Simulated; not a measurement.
Level of theory: DFT PBE, scalar-relativistic, plane waves, PAW, and for the lanthanide a 4f-in-core norm-conserving potential. Settings: cutoff 690 eV, Γ-centred meshes spaced at most about 0.3 Å⁻¹, and about 0.25 Å⁻¹ or finer for metals (2π included), Gaussian smearing. Spin is collinear.

Temperature and zero-point effects are left out.

Two forms of TmCoAu₃ were relaxed alike.

A. (parallel moments up to 2.1 μB) Space group P4/mmm (No. 123), tetragonal, a = 5.232 Å, c = 5.217 Å. Tm has 2 Au at 2.61 Å; Co has 4 Au at 2.62 Å; Au on a site of symmetry mmm has 2 Au at 2.62 Å and 2 Co at 2.62 Å; Au on a site of symmetry 4/mmm is surrounded by 2 Tm at 2.61 Å and 4 Au at 2.62 Å.

B. (parallel moments up to 1.6 μB) Space group Pm-3m (No. 221), cubic, a = 4.768 Å. Tm is surrounded by 12 Au at 3.37 Å; around Co lie 6 Au at 2.38 Å; Au is surrounded by 2 Co at 2.38 Å, 4 Tm at 3.37 Å and 8 Au at 3.37 Å.

Question: Which would you expect to be lower, and how large is the difference?

Answer: B is lower, by 0.45 eV/atom. A has space group P4/mmm (No. 123), 28.6 Å³/atom and no gap on its mesh; B has the antiperovskite type, space group Pm-3m (No. 221), 21.7 Å³/atom and no gap. Counting all near atoms (those within 1.25 times the shortest distance at each site; a plus sign parts nearer from farther groups; a slash parts the counts of unlike sites), A has Tm 2, Co 4, Au 4/6 and B has Tm 12+8, Co 6, Au 2. The denser one is the lower, and pressure would at first widen the difference. Even the lower one lies +0.10 eV/atom against the reference forms of the elements (uncorrected), so neither is stable at this level. Both come from invented guesses.

These runs have no spin–orbit coupling, which can matter for Au. The magnetic state reached may not be the lowest. Cells relaxed within their symmetry can be saddle points. Some types were kept out of the candidates beforehand, so the set may lack a known form.

The lanthanide is trivalent by construction, without f bands, f moments or other valences.
